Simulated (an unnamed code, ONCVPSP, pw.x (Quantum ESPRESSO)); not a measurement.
# From atom to crystal: ONCV potential for La (Z = 57)

| Item | Value |
| --- | --- |
| Element | La (Z = 57) |
| Generator | ONCVPSP 4.0.1.1 (patched build) |
| Type | optimised norm-conserving Vanderbilt (ONCV) |
| Functional | PBE |
| Relativity | scalar-relativistic |
| Frozen core | [Xe] |
| Valence charge | 3 |
| Reference configuration | 5d1 6s2 |
| Partial waves | 6s: rc 4.00 bohr, ncon 5, nbas 9, qcut 1.3 1/bohr, 2 projectors, debl 0.9 Ha; p scattering state at 0.3 Ha: rc 4.25 bohr, ncon 3, nbas 6, qcut 1.7 1/bohr, 1 projector; 5d: rc 2.95 bohr, ncon 4, nbas 8, qcut 3 1/bohr, 2 projectors, debl 3.3 Ha; f scattering state at 0.02 Ha: rc 3.25 bohr, ncon 3, nbas 6, qcut 3.4 1/bohr, 2 projectors, debl 1.5 Ha |
| Local potential | polynomial inside 2.60 bohr (lpopt 3, dvloc0 2 Ha) |
| Core correction | Teter function, fcfact 5, rcfact 1.45 |

In the p channel the program set the typed energies aside and used 0.050 Ha. In the f channel the program set the typed energies aside and used -0.160, 1.340 Ha.

Crystal test: bcc La in pw.x 7.5, no spin, 11³ k-points, Fermi–Dirac smearing 0.01 Ry, cutoffs 55/220 Ry. The reference is all-electron LAPW (unnamed code) with the same functional, mesh and smearing; V0 and B0 come from Birch–Murnaghan fits to the pressures at five volumes. Errors are pseudo minus all-electron; Δ is the rms difference of the E(V) curves that follow from these fits, minima aligned, over ±6 % about the mean V0. Mesh and smearing are coarse, so the numbers serve the comparison and aren't converged zero-temperature values; the lattice is a test structure that the element need not adopt.

All-electron: a0 = 4.241 Å (V0 = 38.13 Å³/atom), B0 = 25.4 GPa.

**Question.** How far does the potential miss the all-electron equation of state?

**Answer.** mean pressure error (GPa): +0.55; a0 (Å): 4.272; a0 error (%): +0.73; B0 error (%): -1.6; Δ (meV/atom): 4.6. The largest radius (4.25 bohr) exceeds half the bond length (3.46 bohr), so the spheres overlap, which is one possible source of error among others. This is a poor potential for the solid. The generator flags a localised state at positive energy (s at 36 eV).

| V (Å³/atom) | P all-electron (GPa) | P pseudo (GPa) |
| --- | --- | --- |
| 35.920 | 1.64 | 2.21 |
| 36.866 | 0.89 | 1.47 |
| 37.811 | 0.21 | 0.78 |
| 38.756 | -0.41 | 0.14 |
| 39.702 | -0.97 | -0.45 |

**Question.** At the middle volume, how do free energy and pressure move when the wave cutoff is lowered (ecutrho kept at four times it)?

**Answer.**

```
cutoff (Ry)  shift of F (meV/atom)  shift of P (GPa)
         25                  +60.5             -0.06
         33                  +22.2             +0.15
         44                   +8.4             -0.07
```

The run at the middle volume (56 k-points, 7 iterations) took about 24 s on one core of a shared host (Neoverse-V1, 32 threads, 247 GiB, load 22).
